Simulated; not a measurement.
Method: DFT PBE, scalar-relativistic, plane waves, PAW. Settings: cutoff 420 eV, Γ-centred meshes spaced at most about 0.3 Å⁻¹, and about 0.25 Å⁻¹ or finer for metals (2π included), Gaussian smearing. No spin polarisation in the final relaxations.

These are static total energies at zero pressure. All come from trial cells, and lower structures may exist.

Problem. Order these relaxed structures of Te by energy, lowest first, with the energy over the lowest of them.
A.

```
CELL_PARAMETERS angstrom
3.20009 0.00000 0.00000
0.00000 3.20009 0.00000
0.00000 0.00000 3.20009
ATOMIC_POSITIONS crystal
Te 0.50000 0.50000 0.50000
```

B.

```
CELL_PARAMETERS angstrom
11.66997 0.00000 0.00000
0.00000 4.45075 0.00000
0.00000 0.00000 5.60183
ATOMIC_POSITIONS crystal
Te 0.15688 0.25000 0.44759
Te 0.34312 0.75000 0.94759
Te 0.65688 0.25000 0.05241
Te 0.84312 0.75000 0.55241
Te 0.04053 0.75000 0.81972
Te 0.45947 0.25000 0.31972
Te 0.54053 0.75000 0.68028
Te 0.95947 0.25000 0.18028
```

Solution. A (0 meV/atom), B (89 meV/atom). Forms: A simple cubic type, Pm-3m; B Pnma. Counting all near atoms (those within 1.25 times the shortest such distance or 1.15 times the sum of covalent radii; a plus sign parts nearer from farther groups; a slash parts the counts of unlike sites): A has Te 6; B has Te 1+2/1+4.

Weakly bound directions are ill-defined at this level, which has no dispersion term (Pnma), and this can change margins and order among such cells. Spin–orbit coupling, which can matter for Te, is left out. Cells relaxed within their symmetry can be saddle points. The part of the Crystallography Open Database at hand lists Te in space groups No. 12, 152, 154; no cell shown has one of them. Some candidate types were left out of the draw beforehand, so a known form may be missing.

Run times: of two of the runs behind this (PBE cell relaxation), the shorter took 4.2 min of wall time and the longer 6.6 min, on one thread of Arm Neoverse V1. Launch command: `dft run input.yaml --threads 1 --pin off --max-ram 2560MiB --backend cpu --events-out ev --progress --plain --runs-dir out`. The hosts were shared, so the times are rough. The program was a development build.
